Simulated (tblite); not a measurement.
## SrTe: one setting at a time in tblite

Simulated with tblite 0.8.0. This is a test of settings. The cell was built from a prototype and was relaxed with r2SCAN in plane waves (unnamed code). Not every such cell is a known phase. All runs are without spin polarisation.

Space group P6_3/mmc (No. 194), hexagonal; a = 5.677 Å, c = 6.642 Å in the conventional setting, 46.35 Å³ an atom. Sr is surrounded by 5 Te at 3.28–3.32 Å; Te is surrounded by 5 Sr at 3.28–3.32 Å.

The base run uses GFN2-xTB on a cluster of 32 atoms.

```python
import json
from ase import Atoms
from ase.build import make_supercell
from ase.units import Bohr, GPa, Hartree
from tblite.interface import Calculator

atoms = Atoms(['Sr', 'Sr', 'Te', 'Te'],
              cell=[[5.67712381, 0.0, 0.0], [-2.83856191, 4.91653344, 0.0], [0.0, 0.0, 6.64182137]],
              scaled_positions=[[0.333333333, 0.666666667, -0.062503451], [0.666666667, 0.333333333, 0.437496549], [0.333333333, 0.666666667, 0.437503451], [0.666666667, 0.333333333, 0.937503451]],
              pbc=True)
cluster = make_supercell(atoms, [[2, 0, 0], [0, 2, 0], [0, 0, 2]])
calc = Calculator('GFN2-xTB', cluster.numbers, cluster.positions / Bohr, lattice=cluster.cell[:] / Bohr, periodic=cluster.pbc)
calc.set('temperature', 0.02 / Hartree)
calc.set('max-iter', 150)
res = calc.singlepoint()
levels = res.get('orbital-energies') * Hartree
nv = round(res.get('orbital-occupations').sum() / 2)
cells = len(cluster) // len(atoms)
out = {'energy_per_cell': res.get('energy') * Hartree / cells, 'homo': levels[nv - 1], 'lumo': levels[nv],
       'stress': (-res.get('virial') * Hartree / cluster.get_volume() / GPa).tolist(), 'charges': res.get('charges')[:len(atoms)].tolist(), 'electrons': 2 * nv / cells}
json.dump(out, open('results.json', 'w'))
for key, value in out.items():
    print(key, value)
```

Command: `python run.py`. It took 2.6 s on 1 thread of Arm Neoverse V2, on a shared host, peak memory 0.1 GiB.

It converged with a level spacing of 0.02 eV, too small to call a gap and a pressure of 1.36 GPa (positive in compression). xTB was fitted to molecules, so gaps, charges and pressures of solids can be far off.

Each further run moved one setting: mixer-damping (damping of the charge mixer); accuracy (scale of the thresholds); temperature (electronic temperature in eV); cluster (size of the cluster in conventional cells). Changes are from the base run, which isn't itself converged in every setting; energies of another Hamiltonian, functional, basis or charge aren't compared, and those at a high electronic temperature are mostly its entropy term.

```csv
setting,how it ended,gap change (eV),energy change (meV/atom),pressure change (GPa),time (s)
mixer-damping = 0.1,converged,0.00,0.0,0.00,2.5
accuracy = 10.0,converged,0.00,0.0,0.00,2.1
temperature = 0.1,converged,-0.01,-9.5,0.08,2.5
mixer-damping = 1.0 (poor on purpose),converged,0.00,0.0,0.00,3.5
cluster = 1x1x1 (poor on purpose),not converged,–,–,–,0.79
cluster = 3x3x3,converged,0.18,-227.5,-1.34,46
```

mixer-damping = 0.1 changes nothing that matters here. accuracy = 10.0 changes nothing that matters here. mixer-damping = 1.0 changes nothing that matters here. With cluster = 1x1x1 the cycle ended unconverged.

The end of the log, shortened, for cluster = 1x1x1:

```
    142     -6.248660661715   1.6578247E-03   1.0435673E+00
    143     -6.255471494590  -6.8108329E-03   1.0416651E+00
    144     -6.293874571422  -3.8403077E-02   1.0219990E+00
    145     -6.308964757105  -1.5090186E-02   1.0030924E+00
    146     -6.312741081231  -3.7763241E-03   9.9667600E-01
    147     -6.317513215092  -4.7721339E-03   9.8674064E-01
    148     -6.315977586384   1.5356287E-03   9.7158616E-01
    149     -6.315330815603   6.4677078E-04   9.6687069E-01
    150     -6.316153932752  -8.2311715E-04   1.0008954E+00
------------------------------------------------------------
 total:                                   0.254 sec
tblite.exceptions.TBLiteRuntimeError: SCF not converged in 150 cycles
```

No spin-orbit coupling is included; it can move band edges with weight on the heavy atoms by tenths of an eV.
